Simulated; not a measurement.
Method: DFT PBE, scalar-relativistic, plane waves, PAW. All cells share a 420 eV cutoff and Γ-centred k meshes spaced at most about 0.3 Å⁻¹ (about 0.25 or finer for metals, 2π included). No spin polarisation in the final relaxations.

These are static total energies at zero pressure. All come from trial cells, and lower structures may exist.

Question: Order these relaxed structures of In₂GeS by energy, lowest first, with the energy over the lowest of them.
A. Space group P4/mmm (No. 123), tetragonal, a = 4.095 Å, c = 5.796 Å. In on its first site is surrounded by 4 In at 2.90 Å and 2 Ge at 2.90 Å; In on its second site has 4 In at 2.90 Å and 2 S at 2.90 Å; Ge has 4 S at 2.90 Å and 2 In at 2.90 Å; around S lie 4 Ge at 2.90 Å and 2 In at 2.90 Å.
B. Space group P4/mmm (No. 123), tetragonal, a = 4.044 Å, c = 5.678 Å. Around In on its first site lie 2 Ge at 2.84 Å and 4 S at 2.86 Å; around In on its second site lie 2 S at 2.84 Å and 4 Ge at 2.86 Å; Ge is surrounded by 6 In at 2.84–2.86 Å; S has 6 In at 2.84–2.86 Å.
C. Space group P4/mmm (No. 123), tetragonal, a = 5.496 Å, c = 3.085 Å. Around In lie 2 Ge at 2.75 Å, 2 In at 3.08 Å and 4 S at 3.15 Å; Ge has 4 In at 2.75 Å and 2 Ge at 3.08 Å; S has 2 S at 3.08 Å and 8 In at 3.15 Å.
D. Space group P4/mmm (No. 123), tetragonal, a = 5.035 Å, c = 3.535 Å. Around In lie 4 Ge at 3.08 Å, 4 S at 3.08 Å and 6 In at 3.53–3.56 Å; Ge has 8 In at 3.08 Å, 2 Ge at 3.53 Å and 4 S at 3.56 Å; S has 8 In at 3.08 Å, 2 S at 3.53 Å and 4 Ge at 3.56 Å.

Answer: B (0 meV/atom), A (171 meV/atom), D (194 meV/atom), C (216 meV/atom). Forms: B P4/mmm; A P4/mmm; D P4/mmm; C P4/mmm. Counting Ge or S atoms around In (for each partner element, those within 1.25 times its shortest distance or 1.15 times the sum of covalent radii, where it is the nearest in units of that sum or under 1.3; a plus sign parts groups by distance over the sum of covalent radii): B has In 6; A has In 2; D has In 8; C has In 2+4.

Cells relaxed within their symmetry can be saddle points. Some types were kept out of the candidates beforehand, so the set may lack a known form.

Cost: 4 of the runs behind this (PBE cell relaxation; inputs of 4 atoms) needed 1.8 to 2.8 min of wall time each, on one thread of Arm Neoverse V2. Launch command: `dft run input.yaml --threads 1 --pin off --max-ram 2560MiB --backend cpu --events-out ev --progress --plain --runs-dir out`. The hosts were shared, and the program was a development build.
